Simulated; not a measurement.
Theory: DFT PBE, scalar-relativistic, plane waves, PAW. Settings: cutoff 420 eV, Γ-centred meshes spaced at most about 0.3 Å⁻¹, and about 0.25 Å⁻¹ or finer for metals (2π included), Gaussian smearing. No spin polarisation.

All energies are static (0 K, no zero-point motion).

Two forms of RbAl₄Cl were relaxed alike.

A.

```
CELL_PARAMETERS angstrom
4.98229 0.00000 0.00000
0.00000 3.50576 4.42990
0.00000 -3.50576 4.42990
ATOMIC_POSITIONS crystal
Rb 0.00000 0.37729 0.37729
Al 0.00000 0.01292 0.01292
Al 0.50000 0.24698 0.86838
Al 0.50000 0.86838 0.24698
Al 0.50000 0.75344 0.75344
Cl 0.00000 0.74401 0.74401
```

B.

```
CELL_PARAMETERS angstrom
5.78995 0.00000 0.00000
-2.89497 5.01424 0.00000
0.00000 0.00000 5.09982
ATOMIC_POSITIONS crystal
Rb 0.00000 0.00000 0.00000
Al 0.66667 0.33333 0.00000
Al 0.00194 0.50097 0.50000
Al 0.49903 0.50097 0.50000
Al 0.49903 0.99806 0.50000
Cl 0.33333 0.66667 0.00000
```

Task: Which form is favoured at zero pressure, and by what margin per atom?

Result: A is lower, by 113 meV/atom. A has space group Amm2 (No. 38), 25.8 Å³/atom and no gap on its mesh; B has space group P-6m2 (No. 187), 24.7 Å³/atom and no gap. The shortest distance is 2.38 Å (Al–Cl) in A and 2.88 Å (Al–Al) in B. The lower one is the more open, so pressure narrows the difference. In A, Rb has 1 Al at 3.23 Å, 1 Cl at 3.25 Å, 6 Al at 3.68–3.71 Å and 2 Cl at 3.70 Å; around Al on a site of symmetry mm2 lie 1 Cl at 2.38 Å, 4 Al at 2.85 Å, 1 Rb at 3.23 Å, 2 Al at 3.39 Å and 2 Rb at 3.71 Å; around Cl lie 3 Al at 2.38–2.49 Å, 1 Rb at 3.25 Å, 4 Al at 3.70 Å and 2 Rb at 3.70 Å; 2 more sites not described. In B, Rb has 3 Al at 3.34 Å and 3 Cl at 3.34 Å; Al on a site of symmetry -6m2 is surrounded by 6 Al at 3.05 Å, 3 Cl at 3.34 Å and 3 Rb at 3.34 Å; around Cl lie 6 Al at 3.04 Å, 3 Al at 3.34 Å and 3 Rb at 3.34 Å; 1 more site not described. Origin: A, invented, then shaken at random and relaxed again; B, invented. Shaken at random and relaxed again, B falls into A, 113 meV/atom lower, so it is a saddle point or a shallow minimum.

A magnetic state wasn't ruled out in cells without spin, among them Amm2, P-6m2. Cells without such a test can be saddle points.
